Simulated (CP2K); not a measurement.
**PBE/SZV on CaI2: a test of settings**

Which settings matter? One reference run, then one change at a time; some changes are unwise on purpose.

Program: CP2K 2026.2. Level of theory: PBE/SZV, atoms fixed, no spin polarisation. These are calculated values, not measurements.

**1. The starting structure**

It takes space group P-3m1 (No. 164, trigonal). The conventional cell has a = 4.468 Å, b = 4.468 Å, c = 6.973 Å, α = 90.00°, β = 90.00°, γ = 120.00°. Ca (site symmetry -3m) has 6 I at 3.13 Å as nearest neighbours. I (site symmetry 3m) is surrounded by 3 Ca at 3.13 Å.

Structure file:

```xyz
3
Lattice="4.4680 0.0000 0.0000 -2.2340 3.8694 0.0000 0.0000 0.0000 6.9732" Properties=species:S:1:pos:R:3 pbc="T T T"
Ca    0.0000    0.0000    0.0000
I     0.0000    2.5796    1.7718
I     2.2340    1.2898    5.2013
```

The structure type (1T (CdI2) bulk) is imposed and need not be the compound's stable one.

**2. The reference run**

A small atomic basis brings errors of its own in gap and pressure, and the grid adds noise to the pressure.

run.inp reads:

```
&GLOBAL
 PROJECT run
 RUN_TYPE ENERGY_FORCE
 PRINT_LEVEL LOW
&END GLOBAL
&FORCE_EVAL
 METHOD QS
 STRESS_TENSOR ANALYTICAL
 &DFT
  BASIS_SET_FILE_NAME BASIS_MOLOPT
  POTENTIAL_FILE_NAME GTH_POTENTIALS
  &QS
   EXTRAPOLATION USE_GUESS
  &END QS
  &MGRID
   CUTOFF 500
   REL_CUTOFF 50
  &END MGRID
  &XC
   &XC_FUNCTIONAL PBE
   &END XC_FUNCTIONAL
  &END XC
  &KPOINTS
   SCHEME MONKHORST-PACK 5 5 3
   SYMMETRY F
   FULL_GRID F
  &END KPOINTS
  &SCF
   ADDED_MOS 9
   EPS_SCF 1e-6
   MAX_SCF 80
   &DIAGONALIZATION
   &END DIAGONALIZATION
   &MIXING
    METHOD BROYDEN_MIXING
    ALPHA 0.3
   &END MIXING
   &SMEAR
    METHOD FERMI_DIRAC
    ELECTRONIC_TEMPERATURE [K] 232
   &END SMEAR
   &PRINT
    &ITERATION_INFO
    &END ITERATION_INFO
   &END PRINT
  &END SCF
  &PRINT
   &BAND_STRUCTURE
    FILE_NAME bands.bs
    ADDED_MOS 6
    &KPOINT_SET
     UNITS B_VECTOR
     SPECIAL_POINT 0.00000000 0.00000000 0.00000000
     NPOINTS 0
    &END KPOINT_SET
    &KPOINT_SET
     UNITS B_VECTOR
     SPECIAL_POINT 0.50000000 0.00000000 0.00000000
     NPOINTS 0
    &END KPOINT_SET
    &KPOINT_SET
     UNITS B_VECTOR
     SPECIAL_POINT 0.33333333 0.33333333 0.00000000
     NPOINTS 0
    &END KPOINT_SET
    &KPOINT_SET
     UNITS B_VECTOR
     SPECIAL_POINT 0.00000000 0.00000000 0.50000000
     NPOINTS 0
    &END KPOINT_SET
    &KPOINT_SET
     UNITS B_VECTOR
     SPECIAL_POINT 0.50000000 0.00000000 0.50000000
     NPOINTS 0
    &END KPOINT_SET
    &KPOINT_SET
     UNITS B_VECTOR
     SPECIAL_POINT 0.33333333 0.33333333 0.50000000
     NPOINTS 0
    &END KPOINT_SET
    &KPOINT_SET
     UNITS B_VECTOR
     SPECIAL_POINT 0.00000000 0.50000000 0.00000000
     NPOINTS 0
    &END KPOINT_SET
   &END BAND_STRUCTURE
  &END PRINT
 &END DFT
 &SUBSYS
  &CELL
   A 4.46799604 0.00000000 0.00000000
   B -2.23399802 3.86939808 0.00000000
   C 0.00000000 0.00000000 6.97318251
  &END CELL
  &COORD
   SCALED
   Ca 0.00000000 -0.00000000 -0.00000000
   I 0.33333333 0.66666667 0.25409452
   I 0.66666667 0.33333333 0.74590548
  &END COORD
  &KIND Ca
   BASIS_SET SZV-MOLOPT-SR-GTH
   POTENTIAL GTH-PBE
  &END KIND
  &KIND I
   BASIS_SET SZV-MOLOPT-SR-GTH
   POTENTIAL GTH-PBE
  &END KIND
 &END SUBSYS
 &PRINT
  &STRESS_TENSOR
  &END STRESS_TENSOR
  &FORCES
  &END FORCES
 &END PRINT
&END FORCE_EVAL
```

Launch:

```sh
$ cp2k.psmp -i run.inp
```

What it wrote, shortened:

```text
[...]
 CP2K| version string:                                       CP2K version 2026.2
[...]
                             - Atoms:                                          3
[...]
                             - Spherical basis functions:                     13
[...]
 Number of electrons:                                                         24
[...]
     1 NoMix/Diag. 0.30E+00    0.2     1.82104556       -59.8896113722 -5.99E+01
[...]
    10 Broy./Diag. 0.30E+00    0.3     0.00000025       -59.6492089803  9.93E-06
  *** SCF run converged in    10 steps ***
[...]
  Overlap energy of the core charge distribution:               0.00000000000000
  Self energy of the core charge distribution:               -121.69858645116666
  Core Hamiltonian energy:                                     27.70656035353120
  Hartree energy:                                              44.22537505436313
  Exchange-correlation energy:                                 -9.88255793704701
  Electronic entropic energy:                                  -0.00000000000000
  Fermi energy:                                                 0.19769519206087
  Total energy:                                               -59.64920898031934
  Total energy (extrapolated to T->0):                        -59.64920898031934
[...]
 ENERGY| Total FORCE_EVAL ( QS ) energy [hartree]            -59.649198332235706
 FORCES| Atomic forces [hartree/bohr]
 FORCES|   Atom     x               y               z               |f|
 FORCES|      1 -3.16525366E-15  4.13018196E-08  2.72089303E-09   4.13913465E-08
 FORCES|      2  6.88754651E-10  1.87010361E-08  5.55233255E-03   5.55233255E-03
 FORCES|      3 -6.88757520E-10 -5.99832404E-08 -5.55233529E-03   5.55233529E-03
 FORCES| Sum    -6.03386162E-15  1.96153209E-11 -1.50727538E-11
 FORCES| Total atomic force                                       2.47375980E-11
 STRESS| Analytical stress tensor [bar]
 STRESS|                        x                   y                   z
 STRESS|      x        9.26942828930E+04  -2.91389010221E-02   2.04782069197E-03
 STRESS|      y       -2.91389010221E-02   9.26940062596E+04  -1.38817671663E-01
 STRESS|      z        2.04782069197E-03  -1.38817671663E-01   2.89480664930E+04
 STRESS| 1/3 Trace                                             7.14454518819E+04
 STRESS| Determinant                                           2.48727705411E+14
[...]
```

Wall time 3.5 s (2 threads of Arm Neoverse V1, shared host); peak memory 0.34 GiB.

Gap 3.36 eV; pressure 7.1 GPa.

**3. Change: KPOINTS = 2x2x2**

run.inp, as its differences from that of step 2:

```diff
@@ -23,3 +23,3 @@
   &KPOINTS
-   SCHEME MONKHORST-PACK 5 5 3
+   SCHEME MONKHORST-PACK 2 2 2
    SYMMETRY F
```

Launch:

```sh
$ cp2k.psmp -i run.inp
```

What it wrote, shortened:

```text
[...]
 CP2K| version string:                                       CP2K version 2026.2
[...]
                             - Atoms:                                          3
[...]
                             - Spherical basis functions:                     13
[...]
 Number of electrons:                                                         24
[...]
     1 NoMix/Diag. 0.30E+00    0.2     2.02268141       -59.8896113722 -5.99E+01
[...]
    10 Broy./Diag. 0.30E+00    0.3     0.00000068       -59.6538084993  1.05E-05
  *** SCF run converged in    10 steps ***
[...]
  Overlap energy of the core charge distribution:               0.00000000000000
  Self energy of the core charge distribution:               -121.69858645116666
  Core Hamiltonian energy:                                     27.69083873232652
  Hartree energy:                                              44.23243938333147
  Exchange-correlation energy:                                 -9.87850016374487
  Electronic entropic energy:                                  -0.00000000000000
  Fermi energy:                                                 0.19586746865614
  Total energy:                                               -59.65380849925354
  Total energy (extrapolated to T->0):                        -59.65380849925354
[...]
 ENERGY| Total FORCE_EVAL ( QS ) energy [hartree]            -59.653797869398538
 FORCES| Atomic forces [hartree/bohr]
 FORCES|   Atom     x               y               z               |f|
 FORCES|      1 -1.41965483E-08  4.60736318E-08  5.19236071E-08   7.08546576E-08
 FORCES|      2 -2.03298900E-04  1.17360694E-04  5.88786567E-03   5.89254327E-03
 FORCES|      3  2.03313160E-04 -1.17406792E-04 -5.88791768E-03   5.89259664E-03
 FORCES| Sum     6.34520143E-11 -2.36201227E-11 -7.69909874E-11
 FORCES| Total atomic force                                       1.02526487E-10
 STRESS| Analytical stress tensor [bar]
 STRESS|                        x                   y                   z
 STRESS|      x        7.78335152203E+04   1.53282353272E+04   1.14976244481E+03
 STRESS|      y        1.53282353272E+04   9.55329100209E+04  -6.63960137069E+02
 STRESS|      z        1.14976244481E+03  -6.63960137069E+02   3.25449528059E+04
 STRESS| 1/3 Trace                                             6.86371260157E+04
 STRESS| Determinant                                           2.34162677272E+14
[...]
```

It took 3.2 s on 2 threads of Arm Neoverse V1, shared host; peak memory 0.34 GiB.

Against the reference run the gap moves by +0.01 eV and the energy by -41.7 meV/atom.

**4. Change: KPOINTS = 7x7x7**

run.inp, as its differences from that of step 3:

```diff
@@ -23,3 +23,3 @@
   &KPOINTS
-   SCHEME MONKHORST-PACK 2 2 2
+   SCHEME MONKHORST-PACK 7 7 7
    SYMMETRY F
```

Launch:

```sh
$ cp2k.psmp -i run.inp
```

What it wrote, shortened:

```text
[...]
 CP2K| version string:                                       CP2K version 2026.2
[...]
                             - Atoms:                                          3
[...]
                             - Spherical basis functions:                     13
[...]
 Number of electrons:                                                         24
[...]
     1 NoMix/Diag. 0.30E+00    0.4     1.82101164       -59.8896113722 -5.99E+01
[...]
    10 Broy./Diag. 0.30E+00    0.6     0.00000026       -59.6492322066  9.88E-06
  *** SCF run converged in    10 steps ***
[...]
  Overlap energy of the core charge distribution:               0.00000000000000
  Self energy of the core charge distribution:               -121.69858645116666
  Core Hamiltonian energy:                                     27.70634248534143
  Hartree energy:                                              44.22548491633847
  Exchange-correlation energy:                                 -9.88247315711824
  Electronic entropic energy:                                  -0.00000000000000
  Fermi energy:                                                 0.19898169720613
  Total energy:                                               -59.64923220660501
  Total energy (extrapolated to T->0):                        -59.64923220660501
[...]
 ENERGY| Total FORCE_EVAL ( QS ) energy [hartree]            -59.649221583583490
 FORCES| Atomic forces [hartree/bohr]
 FORCES|   Atom     x               y               z               |f|
 FORCES|      1 -4.35730565E-16  4.12734778E-08  2.02882958E-09   4.13233120E-08
 FORCES|      2  6.82411661E-10  1.86348000E-08  5.57965331E-03   5.57965331E-03
 FORCES|      3 -6.82410510E-10 -5.98886495E-08 -5.57965536E-03   5.57965536E-03
 FORCES| Sum     7.15295457E-16  1.96282657E-11 -1.53715634E-11
 FORCES| Total atomic force                                       2.49309803E-11
 STRESS| Analytical stress tensor [bar]
 STRESS|                        x                   y                   z
 STRESS|      x        9.26764843165E+04  -2.91416145546E-02   2.04741652807E-03
 STRESS|      y       -2.91416145546E-02   9.26762094131E+04  -1.38887891467E-01
 STRESS|      z        2.04741652807E-03  -1.38887891467E-01   2.89554296689E+04
 STRESS| 1/3 Trace                                             7.14360411328E+04
 STRESS| Determinant                                           2.48695442424E+14
[...]
```

Wall time 5.6 s (2 threads of Arm Neoverse V1, shared host); peak memory 0.34 GiB.

Against the reference run the gap moves by 0.00 eV and the energy by -0.2 meV/atom.

**5. Change: CUTOFF = 1000**

run.inp, as its differences from that of step 4:

```diff
@@ -15,3 +15,3 @@
   &MGRID
-   CUTOFF 500
+   CUTOFF 1000
    REL_CUTOFF 50
@@ -23,3 +23,3 @@
   &KPOINTS
-   SCHEME MONKHORST-PACK 7 7 7
+   SCHEME MONKHORST-PACK 5 5 3
    SYMMETRY F
```

Launch:

```sh
$ cp2k.psmp -i run.inp
```

What it wrote, shortened:

```text
[...]
 CP2K| version string:                                       CP2K version 2026.2
[...]
                             - Atoms:                                          3
[...]
                             - Spherical basis functions:                     13
[...]
 Number of electrons:                                                         24
[...]
     1 NoMix/Diag. 0.30E+00    0.5     1.82104455       -59.8896116135 -5.99E+01
[...]
    10 Broy./Diag. 0.30E+00    0.6     0.00000025       -59.6492088705  9.97E-06
  *** SCF run converged in    10 steps ***
[...]
  Overlap energy of the core charge distribution:               0.00000000000000
  Self energy of the core charge distribution:               -121.69858645116666
  Core Hamiltonian energy:                                     27.70656001285114
  Hartree energy:                                              44.22537528968501
  Exchange-correlation energy:                                 -9.88255772190207
  Electronic entropic energy:                                  -0.00000000000000
  Fermi energy:                                                 0.19769485288197
  Total energy:                                               -59.64920887053258
  Total energy (extrapolated to T->0):                        -59.64920887053258
[...]
 ENERGY| Total FORCE_EVAL ( QS ) energy [hartree]            -59.649198270597111
 FORCES| Atomic forces [hartree/bohr]
 FORCES|   Atom     x               y               z               |f|
 FORCES|      1  7.89255504E-15  4.13014124E-08  2.72037051E-09   4.13909058E-08
 FORCES|      2 -2.74645177E-10  1.92526035E-08  5.55591628E-03   5.55591628E-03
 FORCES|      3  2.74586794E-10 -6.05395628E-08 -5.55591901E-03   5.55591901E-03
 FORCES| Sum    -5.04908419E-14  1.44532078E-11 -7.89643177E-12
 FORCES| Total atomic force                                       1.64697116E-11
 STRESS| Analytical stress tensor [bar]
 STRESS|                        x                   y                   z
 STRESS|      x        9.26941342987E+04  -8.34909247634E-02  -2.07250619514E-03
 STRESS|      y       -8.34909247634E-02   9.26937949051E+04  -1.36438994642E-01
 STRESS|      z       -2.07250619514E-03  -1.36438994642E-01   2.89487892407E+04
 STRESS| 1/3 Trace                                             7.14455728148E+04
 STRESS| Determinant                                           2.48732949528E+14
[...]
```

It took 7.6 s on 2 threads of Arm Neoverse V1, shared host; peak memory 0.72 GiB.

Against the reference run the gap moves by 0.00 eV and the energy by 0.0 meV/atom.

[end of part 1 of 2]
